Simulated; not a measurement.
# zincblende-structured TiTe

Computed with an electronic-structure code (plane waves, PAW, 420 eV cutoff): PBE, scalar-relativistic, collinear spin, Γ-centred 10×10×10 mesh, 0.05 eV Gaussian smearing. The datasets are the program's generated set soft_2.

Space group F-43m (No. 216). a = 6.379 Å, b = 6.379 Å, c = 6.379 Å, α = 90.00°, β = 90.00°, γ = 90.00°
| atom | site | symmetry | x | y | z |
| --- | --- | --- | --- | --- | --- |
| Ti | 4a | -43m | 0.0000 | 0.0000 | 0.0000 |
| Te | 4d | -43m | 0.2500 | 0.2500 | 0.7500 |

The start was a prototype's sites filled with these elements. The Crystallography Open Database lists the compound in space group P63/mmc, so this is a trial structure.

Magnetic state: ferromagnetic, site spin moments Ti 1.54; Te -0.06 μB.

The cell above was scaled in volume, its shape and atoms being fixed by the lattice's symmetry. Energies are counted from the cell above.

Cell and atoms are those of this level's equilibrium.

```
V (Å³/atom)  ΔE (meV/atom)  P (GPa)  largest moment (μB)
      30.66           14.9      2.8                 1.50
      31.14            7.6      2.0                 1.51
      31.79            1.8      0.9                 1.52
      32.44            0.0      0.0                 1.54
      33.09            1.8     -0.8                 1.55
      33.74            6.7     -1.6                 1.57
      34.71              ?        ?                    ?
      35.68           37.4     -3.3                 1.61
```

Q: Fill in the withheld row.

A: ΔE (meV/atom): 19.4, P (GPa): -2.5, largest moment (μB): 1.59.

Q: What do the points give for the equilibrium volume, the bulk modulus and its pressure derivative (third-order Birch–Murnaghan)?

A: V0 = 32.43 Å³/atom, B0 = 44 GPa, B0′ = 4.8.

B0·V0 = 44.1 GPa × 32.43 Å³ = 8.93 eV/atom sets the scale: near the minimum ΔE ≈ ½ B0 V0 x², with x = V/V0 − 1, and a pressure of 0.4 GPa squeezes the volume by about 1 %. At the ends of the curve: x = −5.5 % predicts 13.4 meV/atom and the run gives 14.9; x = +10.0 % predicts 45.0 meV/atom and the run gives 37.4. The lopsidedness is anharmonic: atoms resist being pushed together more than being pulled apart.

The site moment grows with the volume while the cell's moment hardly changes: with less mixing between neighbours the spin density draws onto the magnetic atoms.

No spin–orbit coupling, a notable omission for heavy elements. Site moments are of spin, integrated over atomic spheres. The moments were started parallel, and the real magnetic order may be another. The run is a metal.

Run times: 8 of the runs behind this (inputs of 2 atoms) needed 9.6 to 39 s of wall time each (median 11 s), on 2 threads of Arm Neoverse V1. Launch command: `dft run input.yaml --threads 2 --pin off --max-ram 2662MiB --backend cpu --events-out ev --progress --plain --runs-dir out`. The hosts were shared, so the times are rough. The program was a development build.
